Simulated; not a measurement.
**Run, Cu2Ag2HgS2**

The input, for the program (plane waves, PAW):

```yaml
crystal:
  lattice:
    - [2.243643, 3.679268, 0.000988]
    - [2.243438, -3.679143, 0.002509]
    - [-0.006882, 0.001825, -8.818255]
  atoms:
    - { symbol: S, position: [0.806515, 0.204615, 0.752451] }
    - { symbol: S, position: [0.193894, 0.795889, 0.253103] }
    - { symbol: Ag, position: [0.002301, 0.00687, 0.000395] }
    - { symbol: Ag, position: [0.001871, 0.010707, 0.499091] }
    - { symbol: Cu, position: [0.474509, 0.542851, 0.749063], spin: 1.0 }
    - { symbol: Cu, position: [0.535797, 0.456636, 0.247392], spin: 1.0 }
    - { symbol: Hg, position: [0.348532, 0.689011, 0.479022] }
kpoints:
  mp_grid: { grid: [5, 5, 2], shift: [0.5, 0.5, 0.5] }
magnetization:
  spin_polarized: true
scf:
  occupations: { method: fermi_dirac }
  lower_state_search: "off"
  max_iter: 200
hamiltonian:
  pseudopotentials: { kind: paw }
  xc: pbe
  hubbard:
    projectors: all-electron-ortho-atomic
    sites: [{ species: Cu, l: d, u_eff: 6.87 }]
total_charge: -1
basis:
  ecutwfc: 420
  fft_grid_basis: typed
output:
  forces: true
  stress: true
  eigenvalues: true
  populations: true
  elf: true
  write_potential: true
  volumetric_format: npy
  dos:
    e_range: [-12, 8]
    de: 0.05
    projected: { site_lists: { Ag: [Ag], Cu: [Cu], Hg: [Hg], S: [S] } }
checkpoint:
  read: saved_state
```

The saved state is an earlier solution for the same cell, perhaps on another mesh. The state carries no moments; the state need not be the lowest.

Output (shortened):

```
SCF iter   1: F=—  Δρ=5.04e-3  dr2=3.44e-3  dr2_m=2.44e-2  M=-0.003 μB ∫|m|=0.028 μB
SCF iter   2: F=—  Δρ=3.56e-3  dr2=1.98e-3  dr2_m=1.21e-2  M=-0.005 μB ∫|m|=0.021 μB
SCF iter   3: F=—  Δρ=2.29e-3  dr2=8.83e-4  dr2_m=5.95e-3  M=-0.003 μB ∫|m|=0.015 μB
SCF iter   4: F=—  Δρ=1.56e-3  dr2=4.15e-4  dr2_m=2.94e-3  M=-0.001 μB ∫|m|=0.011 μB
SCF iter   5: F=—  Δρ=1.16e-3  dr2=1.47e-4  dr2_m=1.45e-3  M=-0.001 μB ∫|m|=0.008 μB
SCF iter   6: F=—  Δρ=7.48e-4  dr2=3.06e-5  dr2_m=7.17e-4  M=-0.001 μB ∫|m|=0.006 μB
SCF iter   7: F=—  Δρ=5.33e-4  dr2=8.86e-6  dr2_m=3.55e-4  M=-0.001 μB ∫|m|=0.005 μB
SCF iter   8: F=—  Δρ=3.75e-4  dr2=3.50e-6  dr2_m=1.76e-4  M=-0.001 μB ∫|m|=0.004 μB
SCF iter   9: F=—  Δρ=2.57e-4  dr2=8.09e-7  dr2_m=8.70e-5  M=-0.000 μB ∫|m|=0.003 μB
SCF iter  10: F=—  Δρ=1.81e-4  dr2=3.21e-7  dr2_m=4.31e-5  M=-0.000 μB ∫|m|=0.002 μB
SCF iter  11: F=—  Δρ=1.28e-4  dr2=2.56e-7  dr2_m=2.14e-5  M=-0.000 μB ∫|m|=0.002 μB
SCF iter  12: F=—  Δρ=7.33e-6  dr2=1.38e-7  dr2_m=2.06e-8  M=-0.000 μB ∫|m|=0.000 μB
SCF iter  13: F=—  Δρ=7.29e-6  dr2=1.39e-7  dr2_m=4.50e-9  M=-0.000 μB ∫|m|=0.000 μB
SCF iter  14: F=-44034.2711 eV  Δρ=1.95e-6  dr2=3.35e-8  dr2_m=1.35e-9  M=-0.000 μB ∫|m|=0.000 μB
SCF iter  15: F=-44034.2711 eV  Δρ=6.26e-7  dr2=1.14e-8  dr2_m=2.44e-11  M=-0.000 μB ∫|m|=0.000 μB
Magnetization:  0.0000 μB (54.5000 up, 54.5000 down)
Absolute magnetization: 0.0000 μB (∫|ρ↑−ρ↓|, with the PAW one-centre terms)
Spin contamination: 0.0000 ħ² per cell (⟨S²⟩ above its minimum at these occupations)
Per-site moments (μB) at R_I (Å): [(3.167e-7, 1.0173), (9.226e-8, 0.9138), (1.197e-8, 1.0819), (-1.366e-8, 1.0172), (-1.446e-7, 1.0173), (-1.449e-7, 1.0340), (5.925e-8, 0.9138)]
Free energy (F): -44034.2711 eV
Harris-Foulkes:  -44034.2711 eV  (|F-HF|=5.81e-9)
Internal energy: -44034.1945 eV  (E = F + TS)
E sigma→0 (E₀):  -44034.2328 eV
Entropy (-TS):   -0.0767 eV (-10.954 meV/atom)
Fermi energy:    11.0060 eV
--- Forces (eV/Å), atoms counted from 1 ---
  atom   1  S      0.0879    -0.0383    -1.2958
  atom   2  S     -0.2470    -2.2203     5.3899
  atom   3  Ag     0.0181    -0.1165     0.1034
  atom   4  Ag     0.6801    -1.2047    -0.9065
  atom   5  Cu    -0.0380     0.2973    -0.3740
  atom   6  Cu    -0.0397     0.5424     0.8531
  atom   7  Hg    -0.4613     2.7400    -3.7702
--- Stress (GPa, compression-positive) ---
        3.0066       1.3005      -0.8967
        1.3005      10.3610      -1.8408
       -0.8967      -1.8408      12.1256
  P = ⅓ Tr σ = 8.4977 GPa (84.977 kbar)
--- Löwdin populations: 7 sites ---
  site symbol       q [e]    m [muB]
     0      S      6.8602     0.0000
     1      S      6.8542     0.0000
     2     Ag     18.7572     0.0000
     3     Ag     18.8948     0.0000
     4     Cu     18.6728     0.0000
     5     Cu     18.6779     0.0000
     6     Hg     19.3364     0.0000
  spilling = 0.0087 (of n_electrons = 109.0000)
```

Total energies depend on the potentials used, so only differences within one code and one set of settings carry meaning.

Origin: a cell with a point defect, so it need not be a known compound. Caveats: the k mesh is coarse if the cell is a metal; atoms or cell far from equilibrium; charged cell with a uniform background.

Timing: the run behind this (7 atoms in its input) needed 2 min of wall time on one thread (processor not recorded). The program was a development build.
